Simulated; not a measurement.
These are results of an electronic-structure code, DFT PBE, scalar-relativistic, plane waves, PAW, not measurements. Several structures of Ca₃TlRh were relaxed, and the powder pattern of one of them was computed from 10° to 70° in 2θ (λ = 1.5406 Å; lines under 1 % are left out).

Cu Kα1 powder pattern (kinematic, no thermal factors).
2θ (°) (relative intensity): 13.01 (2), 20.38 (56), 22.62 (93), 26.18 (3), 30.63 (100), 31.54 (10), 34.25 (35), 34.87 (2), 38.41 (31), 39.16 (2), 39.72 (22), 41.44 (39), 46.19 (36), 47.72 (21), 50.06 (6), 50.98 (12), 51.58 (1), 55.60 (18), 56.45 (17), 57.01 (10), 58.74 (15), 60.79 (9), 61.59 (5), 62.52 (12), 63.77 (10), 65.85 (4), 68.59 (12)

Question: Which structure gives it?
A.

```cif
data_structure
_symmetry_space_group_name_H-M 'P6_3/mmc'
_symmetry_Int_Tables_number 194
_cell_length_a 7.8545
_cell_length_b 7.8545
_cell_length_c 5.6685
_cell_angle_alpha 90.000
_cell_angle_beta 90.000
_cell_angle_gamma 120.000
_cell_volume 302.85
loop_
_atom_site_label
_atom_site_type_symbol
_atom_site_symmetry_multiplicity
_atom_site_Wyckoff_symbol
_atom_site_fract_x
_atom_site_fract_y
_atom_site_fract_z
_atom_site_occupancy
Ca1 Ca 6 h 0.82318 0.64637 0.75000 1
Tl1 Tl 2 d 0.66667 0.33333 0.25000 1
Rh1 Rh 2 a 0.00000 0.00000 0.00000 1
```

B.

```cif
data_structure
_symmetry_space_group_name_H-M 'P6_3/m'
_symmetry_Int_Tables_number 176
_cell_length_a 8.2610
_cell_length_b 8.2610
_cell_length_c 5.0243
_cell_angle_alpha 90.000
_cell_angle_beta 90.000
_cell_angle_gamma 120.000
_cell_volume 296.94
loop_
_atom_site_label
_atom_site_type_symbol
_atom_site_symmetry_multiplicity
_atom_site_Wyckoff_symbol
_atom_site_fract_x
_atom_site_fract_y
_atom_site_fract_z
_atom_site_occupancy
Ca1 Ca 6 h 0.36167 0.27225 0.75000 1
Tl1 Tl 2 d 0.66667 0.33333 0.25000 1
Rh1 Rh 2 b 0.00000 0.00000 0.50000 1
```

C.

```cif
data_structure
_symmetry_space_group_name_H-M 'P4mm'
_symmetry_Int_Tables_number 99
_cell_length_a 4.7973
_cell_length_b 4.7973
_cell_length_c 6.5763
_cell_angle_alpha 90.000
_cell_angle_beta 90.000
_cell_angle_gamma 90.000
_cell_volume 151.34
loop_
_atom_site_label
_atom_site_type_symbol
_atom_site_symmetry_multiplicity
_atom_site_Wyckoff_symbol
_atom_site_fract_x
_atom_site_fract_y
_atom_site_fract_z
_atom_site_occupancy
Ca1 Ca 2 c 0.50000 0.00000 0.38659 1
Ca2 Ca 1 b 0.50000 0.50000 0.82939 1
Tl1 Tl 1 a 0.00000 0.00000 0.02400 1
Rh1 Rh 1 a 0.00000 0.00000 0.61982 1
```

Answer: A. Its strongest line, at 2θ = 30.63°, has d = λ/(2 sin θ) = 2.916 Å and is the (2 0 1) reflection of the conventional P6_3/mmc cell with a = 7.854 Å, c = 5.668 Å. The others have their strongest lines at 21.5° (B); 18.5° (C).

The cells needn't be stable.
